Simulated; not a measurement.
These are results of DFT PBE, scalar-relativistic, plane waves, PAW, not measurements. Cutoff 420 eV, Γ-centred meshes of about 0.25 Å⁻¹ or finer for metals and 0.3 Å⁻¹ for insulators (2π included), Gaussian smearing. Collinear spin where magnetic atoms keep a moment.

All energies are static (0 K, no zero-point motion).

Two forms of Mn3B2P were relaxed alike.

1. (ferromagnetic moments up to 2.1 μB)

```yaml
crystal:
  lattice:
    - [3.04145, 0.00000, 0.00000]
    - [-1.52073, 2.63398, 0.00000]
    - [0.00000, 0.00000, 7.77501]
  atoms:
    - { symbol: Mn, position: [0.33333, 0.66667, 0.21500] }
    - { symbol: Mn, position: [0.66667, 0.33333, 0.78500] }
    - { symbol: Mn, position: [0.00000, 0.00000, 0.50000] }
    - { symbol: B, position: [0.33333, 0.66667, 0.64801] }
    - { symbol: B, position: [0.66667, 0.33333, 0.35199] }
    - { symbol: P, position: [0.00000, 0.00000, 0.00000] }
```

2. (ferromagnetic moments up to 2.2 μB)

```yaml
crystal:
  lattice:
    - [3.12662, 0.00000, 0.00000]
    - [0.00000, 3.12662, 0.00000]
    - [0.00000, 0.00000, 5.86340]
  atoms:
    - { symbol: Mn, position: [0.00000, 0.50000, 0.36424] }
    - { symbol: Mn, position: [0.50000, 0.00000, 0.63576] }
    - { symbol: Mn, position: [0.50000, 0.50000, 0.00000] }
    - { symbol: B, position: [0.00000, 0.50000, 0.72389] }
    - { symbol: B, position: [0.50000, 0.00000, 0.27610] }
    - { symbol: P, position: [0.00000, 0.00000, 0.00000] }
```

Problem. Which would you expect to be lower, and how large is the difference?

Solution. Cell 1 is lower, by 19 meV/atom. Cell 1 has space group P-3m1 (No. 164), 10.4 Å³/atom and no gap on its mesh; cell 2 has space group P-4m2 (No. 115), 9.6 Å³/atom and no gap. Counting B or P atoms around Mn (for each partner element, those within 1.25 times its shortest distance or 1.15 times the sum of covalent radii, where it is the nearest in units of that sum or under 1.3; a slash parts the counts of unlike sites), cell 1 has Mn 6 and cell 2 has Mn 7/8. The lower one is the more open, so pressure narrows the difference. In cell 1, around Mn on a site of symmetry 3m lie 3 B at 2.05 Å and 3 P at 2.42 Å; B has 6 Mn at 2.05–2.10 Å; P is surrounded by 6 Mn at 2.42 Å; 1 more site not described. In cell 2, around Mn on a site of symmetry 2mm lie 1 B at 2.11 Å, 4 B at 2.27 Å, 2 P at 2.65 Å and 6 Mn at 2.65–2.72 Å; B has 1 Mn at 2.11 Å, 2 P at 2.25 Å and 6 Mn at 2.25–2.27 Å; P is surrounded by 4 Mn at 2.21 Å, 4 B at 2.25 Å and 4 Mn at 2.65 Å; 1 more site not described. Both come from trial cells of a structure search. The search's lowest cell is the arrangement of cell 1 with opposed moments up to 1.8 μB, 17 meV/atom below it.

The k mesh leaves some 4 meV/atom of noise in the energy of each metallic cell. Another magnetic order may lie lower. Cells relaxed within their symmetry can be saddle points. Some candidate types were left out of the draw beforehand, so a known form may be missing.

Run times: 3 of the runs behind this (PBE cell relaxation; inputs of 6 to 12 atoms) took 2.1 to 8.2 min of wall time each, on one thread of Arm Neoverse V1. Launch command: `dft run input.yaml --threads 1 --pin off --max-ram 2560MiB --backend cpu --events-out ev --progress --plain --runs-dir out`. The hosts were shared, so the times are rough. The program was a development build.
